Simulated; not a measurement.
# KLuS2, settings compared

Run with:

```bash
dft run input.yaml --threads 1 --pin off --max-ram 2560MiB --backend cpu --events-out ev --progress --plain --runs-dir out
```

input.yaml:

```yaml
crystal:
  lattice:
    - [4.116206, 0.0, 0.0]
    - [-2.058103, 3.56474, 0.0]
    - [0.0, -2.37649, 6.999813]
  atoms:
    - { symbol: Lu, position: [0.5, 0.0, 0.5] }
    - { symbol: K, position: [0.0, 0.0, 0.0] }
    - { symbol: S, position: [0.24146, 0.48292, 0.72438] }
    - { symbol: S, position: [0.75854, 0.51708, 0.27562] }
  symmetry: { tolerance: 0.0003 }
kpoints:
  mp_grid: { grid: [5, 5, 5], shift: [0, 0, 0] }
magnetization:
  spin_polarized: false
scf:
  occupations: { method: fermi_dirac }
hamiltonian:
  pseudopotentials: { kind: paw }
  xc: pbe
basis:
  ecutwfc: 420
output:
  forces: true
  stress: true
  eigenvalues: true
```

Origin of the cell: a known structure type with other elements, at an estimated volume, so it need not be a known compound.

The smearing width isn't typed, so it takes its default of 0.1 eV.

Output of this run (shortened):

```
Pseudopotentials: kind: paw
Pseudopotential: Lu, paw, valence charge 25, recommended cutoff 420 eV (normal), Lu.paw
Pseudopotential: K, paw, valence charge 9, recommended cutoff 420 eV (normal), K.paw
Pseudopotential: S, paw, valence charge 6, recommended cutoff 420 eV (normal), S.paw
Functional definition: PBE
  exchange = pbe_x(kappa = kappa, mu = beta*pi^2/3)
  correlation = pbe_c(beta = beta)
Crystal: 4 atoms, lattice volume = 102.710 Å³
Basis set: ecut = 420 eV, 1991 PW (Γ), exchange–correlation on 60×60×100 points (8 copies of the dense FFT grid, shifted against one another)
Bands: 28, of which v1, the nominal top of the filled ones, is band 23 counted from 1 (22 counted from 0)
Symmetry: 12 space group operations
Space group: R-3m (ITA 166), of the structure as read, at distance tolerance 1.4e-3 Å
[… 7 lines left out …]
Initial density: superposition of atomic densities (neutral atoms: chi_scale 0, normalization atom), corrected by the library's trained network
Functional: x = pbe(κ = 0.804, μ = 0.219515), c = pbe(β = 0.066725)
SCF iter   1: F=—  HF=-18081.408965 eV  Δρ=7.70e-4  dr2=5.39e-4
SCF iter   2: F=—  HF=-18081.407512 eV  Δρ=9.28e-4  dr2=5.94e-4
SCF iter   3: F=—  HF=-18081.405785 eV  Δρ=3.43e-4  dr2=9.61e-5
SCF iter   4: F=—  HF=-18081.405641 eV  Δρ=1.12e-4  dr2=1.00e-5
SCF iter   5: F=—  HF=-18081.405661 eV  Δρ=4.02e-5  dr2=1.13e-6
SCF iter   6: F=—  HF=-18081.405663 eV  Δρ=2.13e-5  dr2=2.29e-7
SCF iter   7: F=—  HF=-18081.405662 eV  Δρ=9.15e-6  dr2=3.49e-8
SCF iter   8: F=-18081.405661 eV  HF=-18081.405661 eV  Δρ=1.77e-6  dr2=1.30e-9
SCF 1 converged in 8 iterations: F = -18081.405661 eV  dr2 = 1.30e-9
SCF converged after 8 iterations
Free energy (F): -18081.405661 eV
Harris-Foulkes:  -18081.405661 eV  (|F-HF|=2.09e-8)
Internal energy: -18081.405659 eV  (E = F + TS)
E sigma→0 (E₀):  -18081.405660 eV
Entropy (-TS):   -0.000002 eV (-0.001 meV/atom)
Fermi energy:    7.544782 eV
--- Per-component energies (eV) ---
  E_band       = -222.086110
  E_kinetic    = 882.404545
  E_local      = -9263.226326  (includes V_loc(G=0)·N_el)
  E_nonlocal   = 645.095236
  E_hartree    = 3897.577705
  E_xc         = -547.989383
  E_vxc        = -598.513543  (∫ρ·V_xc dr)
  E_paw        = -9355.358930  (= ΣΔE_a)
  E_vpaw       = 316.998643  (= ΣTr[D̂ρ^β])
  E_aug_tail   = 0.000037  (compensation charges beyond the density's cutoff)
  E_ewald      = -4339.908543
  E_smearing   = -0.000002  (= −TS)
  Σ components = -18081.405661   (vs F -18081.405661, Δ=0.00e0)
--- Forces (eV/Å), atoms counted from 1 ---
  atom   1  Lu    -0.000000    -0.000000     0.000000
  atom   2  K     -0.000000    -0.000000     0.000000
  atom   3  S      0.000000    -0.000000    -1.416710
  atom   4  S      0.000000     0.000000     1.416710
  max |Σ_I F_I| component: 4.44e-16 eV/Å
--- Stress (GPa, compression-positive) ---
       -4.246871       0.000000      -0.000000
        0.000000      -4.246871       0.000001
        0.000000       0.000001      -1.452669
  P = ⅓ Tr σ = -3.3155 GPa (-33.155 kbar)
```

The same input was run again with these changes:

1. `scf.mixing.preconditioner` default → ldos
2. `hamiltonian.pseudopotentials` { kind: paw } → { kind: nc, accuracy: standard }; `scf.eigensolver.kind` default → davidson
3. `hamiltonian.xc` pbe → revpbe
4. `scf.mixing` default → { algorithm: anderson, beta: 0.005, ndim: 1 }; `scf.max_iter` default → 100

| run | end | SCF iterations | P (GPa) | max force component (eV/Å) | moment (μB) | ΔE(σ→0) (meV/atom) |
| --- | --- | --- | --- | --- | --- | --- |
| base | converged | 8 | -3.32 | 1.417 | – | 0 |
| 1 | converged | 7 | -3.32 | 1.417 | – | 0.00 |
| 2 | converged | 20 | 13.19 | 1.539 | – | – |
| 3 | converged | 10 | -1.77 | 1.416 | – | – |
| 4 | converged | 37 | -3.32 | 1.417 | – | 0.00 |

Energies are compared only where functional, datasets, charge and starting cell are the same.

Caveats of the base run: no spin-orbit coupling, though heavy elements are present.

Run 2: the cutoff lies below the datasets' advice; the k mesh is coarse if the cell is a metal.
Run 3: forces of this functional can be a tenth off on datasets made under PBE.

Time of the base run: 4 s of wall time on 1 CPU thread(s) of a shared host, from the program's own first density.
